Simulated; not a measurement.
input.yaml

```yaml
crystal:
  lattice:
    - [0.0, 3.1128971656, 3.1128971656]
    - [3.1128971656, 0.0, 3.1128971656]
    - [3.1128971656, 3.1128971656, 0.0]
  atoms:
    - { symbol: Zr, position: [0.125, 0.125, 0.125] }
    - { symbol: Zr, position: [0.875, 0.875, 0.875] }
hamiltonian:
  xc: pbesol
  pseudopotentials:
    kind: paw
    paw:
      Zr: "pseudopotentials/Zr.paw"
basis:
  ecutwfc: 420
  fft_grid_basis: typed
kpoints:
  mp_grid: { grid: [10, 10, 10], shift: [0, 0, 0] }
magnetization:
  spin_polarized: false
scf:
  occupations: { method: fermi_dirac, width: 0.1 }
  lower_state_search: "off"
output:
  stress: true
```

Terminal output

```
Warning: the record states the generating functional pbe (its physics header spells it `PBE`), which answers neither for hamiltonian.xc's functional nor for the pbesol family's — results may be inconsistent (PPs are generated against a specific XC)
Engine: dft, aarch64-unknown-linux-gnu
Pseudopotentials: kind: paw
Pseudopotential: Zr, paw, valence charge 12, recommended cutoff 420 eV (normal) 
Functional definition: PBEsol
  exchange = pbesol_x
  correlation = pbesol_c
Crystal: 2 atoms, lattice volume = 60.329 Å³
Basis set: ecut = 420 eV, 1243 PW (Γ)
Bands: 16, of which v1, the nominal top of the filled ones, is band 12 counted from 1 (11 counted from 0)
Symmetry: 48 space group operations
Space group: Fd-3m (ITA 227), of the structure as read, at distance tolerance 3.9e-5 Å
k-points: 47 of 1000
Non-local potential: Zr, projectors of the file, l = 0: 3, l = 1: 2, l = 2: 2, l = 3: 2
PAW form: soft (Blöchl's): semilocal exchange-correlation on the pseudo side does not see the compensation charge
PAW frozen core: Zr, regenerated for the run's functional, and the local potential with it (the file was generated under x = pbe(κ = 0.804, μ = 0.2195149727645171), c = pbe(β = 0.06672455060314922))
PAW one-centre angular grid: Zr, 590 points (default); XC on 64 Gauss nodes
Initial density: superposition of atomic densities (neutral atoms: chi_scale 0, normalization atom), corrected by the library's trained network
Initial wavefunctions: pseudopotential atomic-orbital guess
Functional: x = pbesol(κ = 0.804, μ = 0.12345679012345678), c = pbesol(β = 0.046)
SCF iter   1: F=—  HF=-8252.460260 eV  |F-HF|=—  |Δ(HF+E_count)|=         —  Δρ=9.09e-3  dr2=4.93e-2  ethr=1.77e-3  ⟨swp⟩=4.6  Hψ=3188  notcnv=0
SCF iter   2: F=—  HF=-8252.454582 eV  |F-HF|=—  |Δ(HF+E_count)|=   5.68e-3  Δρ=4.75e-3  dr2=1.42e-2  ethr=2.06e-4  ⟨swp⟩=1.0  Hψ=1128  notcnv=0
SCF iter   3: F=—  HF=-8252.451796 eV  |F-HF|=—  |Δ(HF+E_count)|=   2.79e-3  Δρ=5.49e-4  dr2=2.38e-4  ethr=5.93e-5  ⟨swp⟩=2.0  Hψ=970  notcnv=0
SCF iter   4: F=—  HF=-8252.451772 eV  |F-HF|=—  |Δ(HF+E_count)|=   2.41e-5  Δρ=1.28e-4  dr2=1.08e-5  ethr=9.93e-7  ⟨swp⟩=2.2  Hψ=1351  notcnv=0
SCF iter   5: F=—  HF=-8252.451775 eV  |F-HF|=—  |Δ(HF+E_count)|=   2.58e-6  Δρ=5.05e-5  dr2=2.19e-6  ethr=4.50e-8  ⟨swp⟩=2.0  Hψ=1009  notcnv=0
SCF iter   6: F=-8252.451775 eV  HF=-8252.451775 eV  |F-HF|=1.36e-8  |Δ(HF+E_count)|=   2.24e-7  Δρ=8.81e-6  dr2=2.52e-8  ethr=4.17e-10  ⟨swp⟩=2.7  Hψ=2906  notcnv=0
SCF 1 converged in 6 iterations: F = -8252.451775 eV  dr2 = 2.52e-8
SCF converged after 6 iterations
Free energy (F): -8252.451775 eV
Harris-Foulkes:  -8252.451775 eV  (|F-HF|=1.36e-8)
Internal energy: -8252.298224 eV  (E = F + TS)
E sigma→0 (E₀):  -8252.375000 eV
Entropy (-TS):   -0.153551 eV (-76.776 meV/atom)
Fermi energy:    9.544324 eV
--- Per-component energies (eV) ---
  E_band       = -293.765386
  E_kinetic    = 666.948242
  E_local      = -1763.776228  (includes V_loc(G=0)·N_el)
  E_nonlocal   = 171.252438
  E_hartree    = 587.342177
  E_xc         = -317.870651
  E_vxc        = -376.899889  (∫ρ·V_xc dr)
  E_paw        = -5802.410944  (= ΣΔE_a)
  E_vpaw       = -165.972555  (= ΣTr[D̂ρ^β])
  E_aug_tail   = 0.000049  (compensation charges beyond the density's cutoff)
  E_ewald      = -1794.114747
  E_core_change = 0.331441  (= ΣΔE_core)
  E_smearing   = -0.153551  (= −TS)
  E_closure    = 0.000000  (closes the sum)
  Σ components = -8252.451775   (vs F -8252.451775, Δ=0.00e0)
--- Stress (GPa, compression-positive) ---
       -1.417622      -0.000000       0.000000
        0.000000      -1.417622      -0.000000
        0.000000       0.000000      -1.417622
  P = ⅓ Tr σ = -1.4176 GPa (-14.176 kbar)
```

Cost: the PBEsol equation of state behind this (2 atoms in its input) took 1.3 s (wall time) on 2 threads of Arm Neoverse V1. The host was shared, so the time is rough. The program was a development build.
